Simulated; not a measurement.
All numbers below come from DFT PBE, scalar-relativistic, plane waves, PAW. Several structures of VMoS4 were relaxed, and the powder pattern of one of them was computed from 10° to 70° in 2θ (λ = 1.5406 Å; lines under 1 % are left out).

Cu Kα1 powder pattern (kinematic, no thermal factors).
| 2θ (°) | relative intensity |
| --- | --- |
| 11.87 | 100 |
| 17.84 | 2 |
| 32.52 | 14 |
| 33.08 | 3 |
| 34.73 | 21 |
| 37.33 | 3 |
| 40.74 | 38 |
| 44.80 | 1 |
| 48.86 | 3 |
| 49.40 | 19 |
| 58.02 | 10 |
| 59.45 | 8 |
| 59.93 | 4 |
| 62.26 | 2 |
| 68.10 | 1 |
| 69.42 | 3 |

Question: Which structure gives it?
A.

```cif
data_structure
_symmetry_space_group_name_H-M 'P-3m1'
_symmetry_Int_Tables_number 164
_cell_length_a 3.1882
_cell_length_b 3.1882
_cell_length_c 13.5799
_cell_angle_alpha 90.000
_cell_angle_beta 90.000
_cell_angle_gamma 120.000
_cell_volume 119.54
loop_
_atom_site_label
_atom_site_type_symbol
_atom_site_symmetry_multiplicity
_atom_site_Wyckoff_symbol
_atom_site_fract_x
_atom_site_fract_y
_atom_site_fract_z
_atom_site_occupancy
V1 V 1 a 0.00000 0.00000 0.00000 1
Mo1 Mo 1 b 0.00000 0.00000 0.50000 1
S1 S 2 d 0.66667 0.33333 0.38324 1
S2 S 2 d 0.66667 0.33333 0.89212 1
```

B.

```cif
data_structure
_symmetry_space_group_name_H-M 'Cmmm'
_symmetry_Int_Tables_number 65
_cell_length_a 4.1397
_cell_length_b 13.2640
_cell_length_c 4.1397
_cell_angle_alpha 90.000
_cell_angle_beta 90.000
_cell_angle_gamma 90.000
_cell_volume 227.31
loop_
_atom_site_label
_atom_site_type_symbol
_atom_site_symmetry_multiplicity
_atom_site_Wyckoff_symbol
_atom_site_fract_x
_atom_site_fract_y
_atom_site_fract_z
_atom_site_occupancy
V1 V 2 a 0.00000 0.00000 0.00000 1
Mo1 Mo 2 c 0.50000 0.00000 0.50000 1
S1 S 4 i 0.50000 0.89184 0.00000 1
S2 S 4 j 0.00000 0.89181 0.50000 1
```

C.

```cif
data_structure
_symmetry_space_group_name_H-M 'P-6m2'
_symmetry_Int_Tables_number 187
_cell_length_a 3.1770
_cell_length_b 3.1770
_cell_length_c 14.8993
_cell_angle_alpha 90.000
_cell_angle_beta 90.000
_cell_angle_gamma 120.000
_cell_volume 130.23
loop_
_atom_site_label
_atom_site_type_symbol
_atom_site_symmetry_multiplicity
_atom_site_Wyckoff_symbol
_atom_site_fract_x
_atom_site_fract_y
_atom_site_fract_z
_atom_site_occupancy
V1 V 1 b 0.00000 0.00000 0.50000 1
Mo1 Mo 1 a 0.00000 0.00000 0.00000 1
S1 S 2 h 0.33333 0.66667 0.10503 1
S2 S 2 h 0.33333 0.66667 0.59934 1
```

Answer: C. Its strongest line, at 2θ = 11.87°, has d = λ/(2 sin θ) = 7.450 Å and is the (0 0 2) reflection of the conventional P-6m2 cell with a = 3.177 Å, c = 14.899 Å. The others have their strongest lines at 13.0° (A); 13.3° (B).

The cells needn't be stable.
